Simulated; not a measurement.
# Structure optimisation: hafnium, beta-Sn type

Theory: DFT, BLYP, plane waves (420 eV) with PAW, scalar-relativistic. (PAW data from PBE, frozen cores regenerated.)

k-point mesh 12×12×8, Fermi-Dirac smearing 0.1 eV, no spin polarisation. Cell and atoms relax.

Starting structure:

```xyz
2
Lattice="-2.7815 2.7815 1.5187 2.7815 -2.7815 1.5187 2.7815 2.7815 -1.5187" Properties=species:S:1:pos:R:3 pbc="T T T"
Hf    0.0000    0.0000    0.0000
Hf    0.0000    2.7815    0.7593
```

Task: What cell does the relaxation end in?

Result: P6_3/mmc with a = 3.231 Å, c = 5.116 Å (c/a = 1.583); 23.13 Å³ per atom against 23.50 at the start (-1.6 %).

The cell has left the beta-Sn structure type; it ends in P6_3/mmc.

Task: How much energy does the relaxation gain?

Result: 569.3 meV per atom.

The k-point mesh keeps fewer symmetry operations than the starting structure has, so the cell can leave it.

Cost: the BLYP relaxation behind this (2 atoms in its input) needed 4.1 min of wall time on 2 threads (processor not recorded). The program was a development build.
